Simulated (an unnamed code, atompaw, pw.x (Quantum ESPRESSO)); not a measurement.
**From atom to crystal: PAW (atompaw) potential for magnesium (Mg)**

atompaw 4.2.0.5 input, output lines left out:

```
Mg 12
GGA-PBESOL scalarrelativistic loggrid 1500 logderivrange -2 5 176
3 3 0 0 0 0
3 0 1.75
3 1 0.25
0 0 0
c
c
v
c
v
1
2.90 2.50 2.80 1.50
y
1.3
n
y
3.8
n
custom rrkj gramschmidtortho sinc
2 -0.5 vpsmatchnc
2.90
2.90
2.90
2.90
```

Atomic tests: cutoffs needed: 6 Ry and 6 Ry (the cutoffs (Ry, on a coarse ladder) from which the occupation-weighted sum of valence levels, in a spherical-Bessel basis at the reference potential, stays within 10 and 1 mRy of its value at 400 Ry); ghost test: no extra level below or beside the all-electron valence levels (s, p, d, f tested) (spherical-Bessel basis up to 400 Ry, 20 bohr box); lowest eigenvalue of the overlap operator: 0.53 (s channel).

Crystal test: fcc Mg in pw.x 7.5, no spin, 13³ k-points, Fermi–Dirac smearing 0.01 Ry, cutoffs 40/400 Ry. The reference is all-electron LAPW (unnamed code) with the same functional, mesh and smearing; V0 and B0 come from Birch–Murnaghan fits to the pressures at five volumes. Errors are pseudo minus all-electron; Δ is the rms difference of the E(V) curves that follow from these fits, minima aligned, over ±6 % about the mean V0. Mesh and smearing are coarse, so the numbers serve the comparison and aren't converged zero-temperature values; the lattice is a test structure that the element need not adopt.

All-electron: a0 = 4.495 Å (V0 = 22.71 Å³/atom), B0 = 36.4 GPa.

Problem. How far does the potential miss the all-electron equation of state?

Solution. mean pressure error (GPa): -0.07; a0 (Å): 4.492; a0 error (%): -0.07; B0 error (%): +1.4; Δ (meV/atom): 0.4.

```json
{"V (Å³/atom)": "21.593", "P all-electron (GPa)": "2.02", "P pseudo (GPa)": "1.96"}
{"V (Å³/atom)": "22.161", "P all-electron (GPa)": "0.93", "P pseudo (GPa)": "0.86"}
{"V (Å³/atom)": "22.729", "P all-electron (GPa)": "-0.03", "P pseudo (GPa)": "-0.11"}
{"V (Å³/atom)": "23.297", "P all-electron (GPa)": "-0.89", "P pseudo (GPa)": "-0.96"}
{"V (Å³/atom)": "23.865", "P all-electron (GPa)": "-1.64", "P pseudo (GPa)": "-1.72"}
```

Problem. At the middle volume, how do free energy and pressure move when the wave cutoff is lowered (ecutrho held at 400 Ry)?

Solution.

| cutoff (Ry) | shift of F (meV/atom) | shift of P (GPa) |
| --- | --- | --- |
| 18 | +0.2 | -0.00 |
| 24 | +0.1 | +0.00 |
| 32 | +0.0 | +0.00 |

The run at the middle volume (84 k-points, 6 iterations) took about 3.1 s on one core of a shared host (AMD EPYC 9R45 96-Core Processor, 96 threads, 376 GiB, load 66).
